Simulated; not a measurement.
# CrGe$_{7}$Se$_{8}$: constraining the magnetisation

We look at CrGe$_{7}$Se$_{8}$: a small unrelaxed cell with one substitutional d or f atom, with 16 atoms per cell. One Ge of COD entry 1528768 is replaced by Cr, with no charge compensation.

```yaml
crystal:
  lattice:
    - [10.79000, 0.00000, 0.00000]
    - [0.00000, 7.64000, 0.00000]
    - [0.00000, 0.00000, 4.38000]
  atoms:
    - { symbol: Ge, position: [0.12100, 0.37500, 0.89400] }
    - { symbol: Ge, position: [0.12100, 0.87500, 0.89400] }
    - { symbol: Cr, position: [0.62100, 0.37500, 0.60600] }
    - { symbol: Ge, position: [0.62100, 0.87500, 0.60600] }
    - { symbol: Ge, position: [0.37900, 0.12500, 0.39400] }
    - { symbol: Ge, position: [0.37900, 0.62500, 0.39400] }
    - { symbol: Ge, position: [0.87900, 0.12500, 0.10600] }
    - { symbol: Ge, position: [0.87900, 0.62500, 0.10600] }
    - { symbol: Se, position: [0.85200, 0.37500, 0.49700] }
    - { symbol: Se, position: [0.85200, 0.87500, 0.49700] }
    - { symbol: Se, position: [0.35200, 0.37500, 0.00300] }
    - { symbol: Se, position: [0.35200, 0.87500, 0.00300] }
    - { symbol: Se, position: [0.64800, 0.12500, 0.99700] }
    - { symbol: Se, position: [0.64800, 0.62500, 0.99700] }
    - { symbol: Se, position: [0.14800, 0.12500, 0.50300] }
    - { symbol: Se, position: [0.14800, 0.62500, 0.50300] }
```

Numbers behind element symbols give the atom's place in this list.

Method: DFT, r2SCAN, PAW, plane waves, scalar-relativistic.

| Item | Value |
| --- | --- |
| Plane-wave cutoff | 500 eV |
| k-point mesh | 1×2×3 (Γ-centred) |
| Occupations | Fermi–Dirac smearing, 0.01 eV |
| Valence electrons | 240 |

Moments by site are taken inside atomic spheres; the rest lies between them.

The mesh is coarse, so energy differences (and at times their sign) aren't converged.

The total moment of the cell is held fixed (separate Fermi levels for the two spins), shared at the start among the Cr atoms with one sign; no search for lower states follows. F is the free energy per cell, and F(lowest) that of the lowest run, the runs with a free moment included. Each row is one local solution, which need not be the lowest state at that M. The run at M = 0 starts without moments and gives the spin-unpolarised solution. The cell holds one magnetic atom, so only parallel order fits; orders in a larger cell may lie lower. The program warns that the SCF threshold is loose for stress, so pressures can be off by 0.1 GPa or more.

The run at M = 4.00 μB took 44 s on 4 threads of Arm Neoverse V2, with other jobs on the host, peak memory 2.1 GiB.

| fixed M (μB/cell) | F − F(lowest) (meV/cell) | moments of Cr3 (μB) | absolute moment (μB) | pressure (GPa) |
| --- | --- | --- | --- | --- |
| 0.00 | 2802 | 0.00 | 0.00 | 0.5 |
| 2.00 | 1051 | 3.13 | 4.98 | 1.0 |
| 4.00 | 0 | 3.56 | 4.60 | 1.5 |
| 6.00 | 1183 | 3.78 | 6.05 | 1.3 |

The lowest fixed-moment run is the one at M = 4.00 μB (0 meV). With the constraint released: “usual moment, free total moment [Cr3 3.00 μB]” ends at 4.00 μB, 0 meV; “usual moment scaled by 0.1, free total moment [Cr3 0.30 μB]” ends at 4.00 μB, 0 meV. At M = 2.00 μB the absolute moment far exceeds M, as opposite spins partly cancel within or between atoms, so the M = 0 row needn't join the others.
